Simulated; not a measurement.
# (10−10) slabs of wurtzite ZnSe: levels below vacuum by thickness and ending

Calculated with an electronic-structure code (density functional theory, PAW, plane waves); no spin–orbit coupling unless a column names it. Both faces alike, 1×1 cell, over 10 Å of vacuum, atoms relaxed with PBEsol at the bulk lattice; levels by HSE06 on a 3×4×1 mesh. Either level can be a surface state, most often on bare faces.

| ending | thickness as cut (Å) | top filled level below vacuum (eV) | lowest empty level below vacuum (eV) | gap (eV) | PBEsol gap (eV) |
| --- | --- | --- | --- | --- | --- |
| bare | 11.5 | 6.25 | 3.52 | 2.74 | 1.60 |
| bare | 18.4 | 6.27 | 3.60 | 2.67 | 1.50 |
| bare | 25.3 | 6.28 | 3.64 | 2.63 | 1.44 |

As the bare slabs thicken, the HSE06 gap narrows from 2.74 to 2.63 eV, almost entirely because the lowest empty level sinks from 3.52 to 3.64 eV below vacuum, while the top filled level barely moves. This asymmetry suggests quantum confinement acting mainly on the light, s-derived conduction electrons. The filled edge, of Se 4p character, responds weakly, either because holes are heavy or because the state sits largely on surface Se atoms. A clear gap without passivation fits this nonpolar face, where charge passes from Zn to Se dangling bonds and leaves none half filled.

Confinement should hold the gap above that of the bulk, yet the thickest slab already falls below the measured bulk value. The likely cause is too little exact exchange in HSE06 for ZnSe, possibly helped by surface states at the edges. The ionization energy of the bare face is thus nearly settled with respect to thickness, whereas the electron affinity is still rising and can't yet be taken as the thick-slab limit.

Timing: 10 timed runs behind this (inputs of 4 to 32 atoms) took 2.3 to 93 s of wall time each (median 18 s), on one NVIDIA GB200 or GB300 GPU, with 8 threads of Arm Neoverse V2. Among them: PBEsol single point (4 atoms), 2.3 s on one NVIDIA GB200 GPU, with 8 threads; HSE06 single point (4 runs, 4 to 32 atoms), 16 to 93 s each on one NVIDIA GB200 or GB300 GPU, with 8 threads. The times give a sense of scale, and aren't a controlled comparison. The hosts were shared, so the times are rough. The program was a development build.
